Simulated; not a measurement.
This is a relaxation of cell and atoms with a PAW code on ZrTiO₄ on the sites of tetragonal HfO2 (relaxed group P2_1/m); the level of theory is PBE. The starting cell was estimated from covalent radii.

```yaml
crystal:
  lattice:
    - [5.11827785, 0.0, 0.0]
    - [0.0, 3.52652865, 0.0]
    - [0.0, 0.0, 7.0530573]
  atoms:
    - { symbol: Zr, position: [0.75, 0.75, 0.875] }
    - { symbol: Zr, position: [0.25, 0.25, 0.125] }
    - { symbol: O, position: [0.05177491, 0.25, 0.875] }
    - { symbol: O, position: [0.55177491, 0.25, 0.875] }
    - { symbol: O, position: [0.44822509, 0.75, 0.125] }
    - { symbol: O, position: [0.94822509, 0.75, 0.125] }
    - { symbol: Ti, position: [0.75, 0.75, 0.375] }
    - { symbol: Ti, position: [0.25, 0.25, 0.625] }
    - { symbol: O, position: [0.05177491, 0.25, 0.375] }
    - { symbol: O, position: [0.55177491, 0.25, 0.375] }
    - { symbol: O, position: [0.44822509, 0.75, 0.625] }
    - { symbol: O, position: [0.94822509, 0.75, 0.625] }
kpoints:
  mp_grid: { grid: [4, 6, 4] }
hamiltonian:
  xc: pbe
scf:
  occupations: { method: fermi_dirac, width: 0.02 }
relax:
  f_tol: 0.005
  cell: {}
output:
  write_density: true
  write_potential: true
  elf: true
  volumetric_format: npy
```

Of the 45 recorded frames of the trajectory, 13 are shown, each with fractional positions and then forces in eV/Å along x, y and z. The last, and any step after a large change of cell, is solved on a basis re-selected at its cell; pressure is positive in compression.

Step 1: energy 0.0 meV/atom from step 1, largest force component 1.803 eV/Å, pressure +0.11 GPa; a = 5.118 Å, b = 3.527 Å, c = 7.053 Å, α = 90.00°, β = 90.00°, γ = 90.00°
```
Zr 0.7500 0.7500 0.8750    -0.256   0.000  -0.232
Zr 0.2500 0.2500 0.1250     0.256   0.000   0.232
O  0.0518 0.2500 0.8750     0.611   0.000  -1.735
O  0.5518 0.2500 0.8750    -0.612   0.000  -0.369
O  0.4482 0.7500 0.1250     0.612   0.000   0.369
O  0.9482 0.7500 0.1250    -0.611   0.000   1.735
Ti 0.7500 0.7500 0.3750     0.261   0.000   0.235
Ti 0.2500 0.2500 0.6250    -0.261   0.000  -0.235
O  0.0518 0.2500 0.3750     0.072   0.000   1.803
O  0.5518 0.2500 0.3750     1.334   0.000   0.406
O  0.4482 0.7500 0.6250    -1.334   0.000  -0.406
O  0.9482 0.7500 0.6250    -0.072   0.000  -1.803
```

Step 2: energy -39.7 meV/atom from step 1, largest force component 1.011 eV/Å, pressure -2.56 GPa; a = 5.150 Å, b = 3.531 Å, c = 7.053 Å, α = 90.00°, β = 89.96°, γ = 90.00°
```
Zr 0.7479 0.7500 0.8703     0.012   0.000  -0.116
Zr 0.2521 0.2500 0.1297    -0.012   0.000   0.116
O  0.0620 0.2500 0.8678    -0.145   0.000  -0.422
O  0.5434 0.2500 0.8675     0.398   0.000  -0.004
O  0.4566 0.7500 0.1325    -0.398   0.000   0.004
O  0.9380 0.7500 0.1322     0.145   0.000   0.422
Ti 0.7522 0.7500 0.3791     0.171   0.000   0.183
Ti 0.2478 0.2500 0.6209    -0.171   0.000  -0.183
O  0.0498 0.2500 0.3832     1.011   0.000   0.406
O  0.5696 0.2500 0.3830     0.295   0.000   0.003
O  0.4304 0.7500 0.6170    -0.295   0.000  -0.003
O  0.9502 0.7500 0.6168    -1.011   0.000  -0.406
```

Step 3: energy -55.8 meV/atom from step 1, largest force component 0.789 eV/Å, pressure -0.09 GPa; a = 5.177 Å, b = 3.523 Å, c = 7.008 Å, α = 90.00°, β = 90.30°, γ = 90.00°
```
Zr 0.7474 0.7500 0.8713    -0.073   0.000  -0.194
Zr 0.2526 0.2500 0.1287     0.073   0.000   0.194
O  0.0604 0.2500 0.8630    -0.136   0.000   0.163
O  0.5455 0.2500 0.8669     0.292   0.000   0.161
O  0.4545 0.7500 0.1331    -0.292   0.000  -0.161
O  0.9396 0.7500 0.1370     0.136   0.000  -0.163
Ti 0.7531 0.7500 0.3791    -0.114   0.000   0.217
Ti 0.2469 0.2500 0.6209     0.114   0.000  -0.217
O  0.0632 0.2500 0.3869     0.789   0.000  -0.057
O  0.5786 0.2500 0.3838     0.240   0.000  -0.151
O  0.4214 0.7500 0.6162    -0.240   0.000   0.151
O  0.9368 0.7500 0.6131    -0.789   0.000   0.057
```

Step 4: energy -73.5 meV/atom from step 1, largest force component 0.520 eV/Å, pressure +1.56 GPa; a = 5.296 Å, b = 3.532 Å, c = 6.987 Å, α = 90.00°, β = 90.54°, γ = 90.00°
```
Zr 0.7419 0.7500 0.8733     0.467   0.000   0.002
Zr 0.2581 0.2500 0.1267    -0.467   0.000  -0.002
O  0.0600 0.2500 0.8629     0.107   0.000  -0.087
O  0.5543 0.2500 0.8714    -0.322   0.000  -0.005
O  0.4457 0.7500 0.1286     0.322   0.000   0.005
O  0.9400 0.7500 0.1371    -0.107   0.000   0.087
Ti 0.7462 0.7500 0.3726     0.520   0.000   0.060
Ti 0.2538 0.2500 0.6274    -0.520   0.000  -0.060
O  0.1021 0.2500 0.3890     0.204   0.000   0.386
O  0.6038 0.2500 0.3766    -0.286   0.000  -0.194
O  0.3962 0.7500 0.6234     0.286   0.000   0.194
O  0.8979 0.7500 0.6110    -0.204   0.000  -0.386
```

Step 5: energy -76.1 meV/atom from step 1, largest force component 0.493 eV/Å, pressure +0.70 GPa; a = 5.387 Å, b = 3.550 Å, c = 6.942 Å, α = 90.00°, β = 90.39°, γ = 90.00°
```
Zr 0.7427 0.7500 0.8722    -0.162   0.000   0.024
Zr 0.2573 0.2500 0.1278     0.162   0.000  -0.024
O  0.0589 0.2500 0.8633    -0.102   0.000  -0.049
O  0.5565 0.2500 0.8729    -0.098   0.000   0.025
O  0.4435 0.7500 0.1271     0.098   0.000  -0.025
O  0.9411 0.7500 0.1367     0.102   0.000   0.049
Ti 0.7496 0.7500 0.3685    -0.493   0.000  -0.302
Ti 0.2504 0.2500 0.6315     0.493   0.000   0.302
O  0.1132 0.2500 0.3951    -0.171   0.000  -0.347
O  0.6096 0.2500 0.3697    -0.122   0.000  -0.188
O  0.3904 0.7500 0.6303     0.122   0.000   0.188
O  0.8868 0.7500 0.6049     0.171   0.000   0.347
```

Step 6: energy -79.6 meV/atom from step 1, largest force component 0.430 eV/Å, pressure -1.09 GPa; a = 5.372 Å, b = 3.587 Å, c = 6.925 Å, α = 90.00°, β = 90.89°, γ = 90.00°
```
Zr 0.7409 0.7500 0.8719     0.050   0.000  -0.430
Zr 0.2591 0.2500 0.1281    -0.050   0.000   0.430
O  0.0560 0.2500 0.8594     0.097   0.000   0.201
O  0.5552 0.2500 0.8772     0.044   0.000  -0.068
O  0.4448 0.7500 0.1228    -0.044   0.000   0.068
O  0.9440 0.7500 0.1406    -0.097   0.000  -0.201
Ti 0.7379 0.7500 0.3636     0.207   0.000   0.231
Ti 0.2621 0.2500 0.6364    -0.207   0.000  -0.231
O  0.1165 0.2500 0.3987     0.306   0.000  -0.134
O  0.6031 0.2500 0.3613    -0.109   0.000  -0.070
O  0.3969 0.7500 0.6387     0.109   0.000   0.070
O  0.8835 0.7500 0.6013    -0.306   0.000   0.134
```

Step 39: energy -108.0 meV/atom from step 1, largest force component 0.010 eV/Å, pressure -0.02 GPa; a = 5.373 Å, b = 3.469 Å, c = 7.390 Å, α = 90.00°, β = 102.79°, γ = 90.00°
```
Zr 0.7525 0.7500 0.8317     0.007   0.000  -0.009
Zr 0.2475 0.2500 0.1683    -0.007   0.000   0.009
O  0.0615 0.2500 0.8735    -0.002   0.000   0.006
O  0.5627 0.2500 0.8619     0.007   0.000   0.007
O  0.4373 0.7500 0.1381    -0.007   0.000  -0.007
O  0.9385 0.7500 0.1265     0.002   0.000  -0.006
Ti 0.7757 0.7500 0.3344     0.010   0.000   0.009
Ti 0.2243 0.2500 0.6656    -0.010   0.000  -0.009
O  0.0974 0.2500 0.3980     0.002   0.000   0.006
O  0.6182 0.2500 0.3566    -0.001   0.000  -0.001
O  0.3818 0.7500 0.6434     0.001   0.000   0.001
O  0.9026 0.7500 0.6020    -0.002   0.000  -0.006
```

Step 40: energy -108.0 meV/atom from step 1, largest force component 0.008 eV/Å, pressure 0.00 GPa; a = 5.372 Å, b = 3.469 Å, c = 7.389 Å, α = 90.00°, β = 102.79°, γ = 90.00°
```
Zr 0.7526 0.7500 0.8316    -0.007   0.000   0.001
Zr 0.2474 0.2500 0.1684     0.007   0.000  -0.001
O  0.0615 0.2500 0.8735    -0.002   0.000  -0.001
O  0.5629 0.2500 0.8620    -0.001   0.000  -0.004
O  0.4371 0.7500 0.1380     0.001   0.000   0.004
O  0.9385 0.7500 0.1265     0.002   0.000   0.001
Ti 0.7757 0.7500 0.3344    -0.008   0.000  -0.003
Ti 0.2243 0.2500 0.6656     0.008   0.000   0.003
O  0.0974 0.2500 0.3981     0.000   0.000  -0.003
O  0.6181 0.2500 0.3565     0.003   0.000  -0.001
O  0.3819 0.7500 0.6435    -0.003   0.000   0.001
O  0.9026 0.7500 0.6019     0.000   0.000   0.003
```

Step 41: energy -108.0 meV/atom from step 1, largest force component 0.004 eV/Å, pressure +0.01 GPa; a = 5.372 Å, b = 3.469 Å, c = 7.390 Å, α = 90.00°, β = 102.80°, γ = 90.00°
```
Zr 0.7526 0.7500 0.8316     0.004   0.000   0.002
Zr 0.2474 0.2500 0.1684    -0.004   0.000  -0.002
O  0.0615 0.2500 0.8735     0.000   0.000   0.000
O  0.5629 0.2500 0.8620    -0.001   0.000   0.000
O  0.4371 0.7500 0.1380     0.001   0.000   0.000
O  0.9385 0.7500 0.1265     0.000   0.000   0.000
Ti 0.7757 0.7500 0.3344     0.003   0.000  -0.001
Ti 0.2243 0.2500 0.6656    -0.003   0.000   0.001
O  0.0975 0.2500 0.3981     0.000   0.000   0.001
O  0.6181 0.2500 0.3565     0.000   0.000   0.001
O  0.3819 0.7500 0.6435     0.000   0.000  -0.001
O  0.9025 0.7500 0.6019     0.000   0.000  -0.001
```

Step 42: energy -108.1 meV/atom from step 1, largest force component 0.004 eV/Å, pressure +0.02 GPa; a = 5.372 Å, b = 3.469 Å, c = 7.390 Å, α = 90.00°, β = 102.80°, γ = 90.00°
```
Zr 0.7526 0.7500 0.8316     0.004   0.000   0.001
Zr 0.2474 0.2500 0.1684    -0.004   0.000  -0.001
O  0.0615 0.2500 0.8735     0.000   0.000   0.000
O  0.5629 0.2500 0.8620    -0.001   0.000   0.000
O  0.4371 0.7500 0.1380     0.001   0.000   0.000
O  0.9385 0.7500 0.1265     0.000   0.000   0.000
Ti 0.7757 0.7500 0.3344     0.003   0.000  -0.001
Ti 0.2243 0.2500 0.6656    -0.003   0.000   0.001
O  0.0975 0.2500 0.3981     0.000   0.000   0.000
O  0.6181 0.2500 0.3565     0.000   0.000   0.001
O  0.3819 0.7500 0.6435     0.000   0.000  -0.001
O  0.9025 0.7500 0.6019     0.000   0.000   0.000
```

Step 43: energy -108.1 meV/atom from step 1, largest force component 0.007 eV/Å, pressure +0.01 GPa; a = 5.373 Å, b = 3.466 Å, c = 7.399 Å, α = 90.00°, β = 102.97°, γ = 90.00°
```
Zr 0.7530 0.7500 0.8312     0.000   0.000  -0.001
Zr 0.2470 0.2500 0.1688     0.000   0.000   0.001
O  0.0618 0.2500 0.8736    -0.005   0.000   0.007
O  0.5631 0.2500 0.8618     0.000   0.000   0.002
O  0.4369 0.7500 0.1382     0.000   0.000  -0.002
O  0.9382 0.7500 0.1264     0.005   0.000  -0.007
Ti 0.7760 0.7500 0.3342    -0.002   0.000   0.004
Ti 0.2240 0.2500 0.6658     0.002   0.000  -0.004
O  0.0968 0.2500 0.3979     0.000   0.000   0.001
O  0.6180 0.2500 0.3569     0.000   0.000   0.001
O  0.3820 0.7500 0.6431     0.000   0.000  -0.001
O  0.9032 0.7500 0.6021     0.000   0.000  -0.001
```

Step 44: energy -108.1 meV/atom from step 1, largest force component 0.003 eV/Å, pressure -0.02 GPa; a = 5.372 Å, b = 3.466 Å, c = 7.400 Å, α = 90.00°, β = 102.95°, γ = 90.00°
```
Zr 0.7530 0.7500 0.8313     0.003   0.000   0.002
Zr 0.2470 0.2500 0.1687    -0.003   0.000  -0.002
O  0.0617 0.2500 0.8736     0.000   0.000  -0.001
O  0.5630 0.2500 0.8619    -0.002   0.000   0.000
O  0.4370 0.7500 0.1381     0.002   0.000   0.000
O  0.9383 0.7500 0.1264     0.000   0.000   0.001
Ti 0.7760 0.7500 0.3343     0.000   0.000   0.000
Ti 0.2240 0.2500 0.6657     0.000   0.000   0.000
O  0.0969 0.2500 0.3979     0.000   0.000   0.001
O  0.6180 0.2500 0.3569     0.002   0.000   0.000
O  0.3820 0.7500 0.6431    -0.002   0.000   0.000
O  0.9031 0.7500 0.6021     0.000   0.000  -0.001
```

Step 45: energy -108.1 meV/atom from step 1, largest force component 0.003 eV/Å, pressure -0.02 GPa; a = 5.372 Å, b = 3.466 Å, c = 7.400 Å, α = 90.00°, β = 102.95°, γ = 90.00°
```
Zr 0.7530 0.7500 0.8313     0.003   0.000   0.002
Zr 0.2470 0.2500 0.1687    -0.003   0.000  -0.002
O  0.0617 0.2500 0.8736     0.000   0.000  -0.001
O  0.5630 0.2500 0.8619    -0.002   0.000   0.000
O  0.4370 0.7500 0.1381     0.002   0.000   0.000
O  0.9383 0.7500 0.1264     0.000   0.000   0.001
Ti 0.7760 0.7500 0.3343     0.000   0.000   0.000
Ti 0.2240 0.2500 0.6657     0.000   0.000   0.000
O  0.0969 0.2500 0.3979     0.000   0.000   0.001
O  0.6180 0.2500 0.3569     0.002   0.000   0.000
O  0.3820 0.7500 0.6431    -0.002   0.000   0.000
O  0.9031 0.7500 0.6021     0.000   0.000  -0.001
```

In 41 steps the volume changed by +5.5 %; between the first SCF and the last, each on a basis chosen for its cell, the energy fell by 108 meV an atom. Final cell: it is monoclinic, P2_1/m (No. 11); conventional cell a = 5.372 Å, b = 3.466 Å, c = 7.400 Å, β = 103.0°, 11.19 Å³ an atom. Zr has 7 O at 2.03–2.37 Å; O has 1 Ti at 1.93 Å and 3 Zr at 2.19–2.37 Å; O has 2 Zr at 2.05 Å and 1 Ti at 2.06 Å; Ti has 7 O at 1.93–2.42 Å; O has 3 Ti at 1.95–2.42 Å and 1 Zr at 2.03 Å; O has 2 Ti at 1.95 Å and 1 Zr at 2.16 Å.

Wall time 3 min on 1 × NVIDIA H100 80GB HBM3 with 2 threads of AMD EPYC 7R13 Processor (Zen 3) (shared host), load about 1.0 per core; peak host memory 1.3 GiB.

Spin-unpolarised throughout. Whether this structure exists isn't addressed.
